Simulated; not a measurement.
A crystal relaxed with r2SCAN in a plane-wave code has space group P4/mmm (No. 123) and a = 3.768 Å, c = 5.162 Å.

| atom | site | x | y | z |
| --- | --- | --- | --- | --- |
| O | 1a | 0.0000 | 0.0000 | 0.0000 |
| Xx | 1b | 0.0000 | 0.0000 | 0.5000 |
| Se | 1d | 0.5000 | 0.5000 | 0.5000 |
| Xx | 1c | 0.5000 | 0.5000 | 0.0000 |

The r2SCAN gap is indirect, 0.10 eV (R to Γ), below the direct gap of 1.03 eV at Γ. The HSE06 gap is indirect, 0.51 eV (R to Γ), below the direct gap of 1.64 eV at Γ. With PBE the bands overlap by 0.43 eV (counted from 1, band 31 peaks at R and band 32 bottoms out at Γ): no gap. Meshes: r2SCAN 8×8×6, HSE06 6×6×4, PBE 8×8×6.

Q: Which element is Xx?
A. Zn
B. Cd
C. Hg
D. Mg

A: B. Xx is Cd: Cd2SeO, ordered on the rocksalt lattice (P4/mmm) with 4 atoms a cell. O is surrounded by 6 Cd at 2.58–2.66 Å; Cd is surrounded by 2 O at 2.58 Å and 4 Se at 2.66 Å; Se is surrounded by 6 Cd at 2.58–2.66 Å; Cd is surrounded by 2 Se at 2.58 Å and 4 O at 2.66 Å.

The cell comes from a prototype generator: it can be a known phase or a hypothetical one. Spin polarisation is off.

Spin-orbit coupling is left out.

Where bands overlap the cell is a metal at that level, and these k meshes limit energies, forces and stress. Overlaps of a few tenths of an eV in semilocal functionals can be an artefact that a hybrid or GW lifts.

The meshes of the hybrids are coarse, so their gaps aren't converged to the digits shown.

Wall times with 4 atoms in the input: PBE band structure, 3.4 s; r2SCAN single point, 5.8 s; r2SCAN relaxation, 14 s; PBE relaxation, 15 s; HSE06 single point, 83 s. They ran on 2 threads (processor not recorded). This isn't a like-for-like benchmark. The program was a development build.
